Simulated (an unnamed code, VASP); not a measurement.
**Ni in VASP and in the unnamed code**

Contents of INCAR:

```
  PREC = Accurate
  ENCUT = 520
  EDIFF = 1E-6
  ISMEAR = -1
  SIGMA = 0.1
  LREAL = False
  LASPH = True
  NELM = 100
  ALGO = Normal
  ISIF = 2
  LWAVE = False
  LCHARG = False
  GGA = CA
  NBANDS = 11
```

The input KPOINTS:

```
regular mesh
0
Gamma
  16 16 16
```

File POSCAR:

```
Ni
1.0
    2.3458012440      0.0000000000      0.0000000000
    0.0000000000      2.3458012440      0.0000000000
    0.0000000000      0.0000000000      2.3458012440
Ni
1
Direct
    0.0000000000      0.0000000000      0.0000000000
```

Input for the unnamed code:

```yaml
crystal:
  lattice:
    - [2.345801244, 0.0, 0.0]
    - [0.0, 2.345801244, 0.0]
    - [0.0, 0.0, 2.345801244]
  atoms:
    - { symbol: Ni, position: [0.0, 0.0, 0.0] }
hamiltonian:
  xc: lda
  pseudopotentials:
    kind: paw
    paw:
      Ni: "pseudopotentials/Ni.paw"
basis:
  ecutwfc: 420
  fft_grid_basis: typed
kpoints:
  mp_grid: { grid: [16, 16, 16], shift: [0, 0, 0] }
magnetization:
  spin_polarized: false
scf:
  occupations: { method: fermi_dirac, width: 0.1 }
  lower_state_search: "off"
output:
  stress: true
```

Alike in both runs: task single point; functional LDA; k mesh 16 × 16 × 16; occupations fermi-dirac, width 0.1 eV; no spin polarisation.

```csv
,VASP,unnamed code
version,VASP 6.6.1,unnamed code
potentials or method,"VASP PAW LDA potentials, release 64 (Ni)","plane waves (420 eV) with PAW, scalar-relativistic"
plane-wave cutoff (eV),520,420
valence electrons in the cell,10,18
```

VASP gave:

| Item | Value |
| --- | --- |
| pressure (GPa) | -16.2 |

Q: What did the unnamed code give for the same quantities?

A: Pressure (GPa): -16.4.

The two sets of potentials don't hold the same shells in valence. The unnamed code warned: «pseudo_functional_mismatch».

Caveats: so large a pressure means that the cell lies far from this level's equilibrium, or that cutoff or potentials fall short (VASP); the run has no spin polarisation. Spin polarisation is off, so any magnetic state and its effect on volume and gap are missing.

How long it took:

|  | VASP | unnamed code |
| --- | --- | --- |
| wall time | not given | 1.1 s |
| run on | 1 core | 2 threads |
| processor | Intel Xeon Platinum 8175M (Skylake/Cascade Lake) | Arm Neoverse V1 |
| launch command | `mpirun -np 1 vasp_std > vasp.out` | `dft run input.yaml --threads 2 --pin off --max-ram 5120MiB --backend cpu --events-out ev --progress --plain --runs-dir out` |

Each run was timed once on a shared host, so it is rough. A time includes anything else that the run computed. The unnamed code was a development build. These times show the scale of the cost.
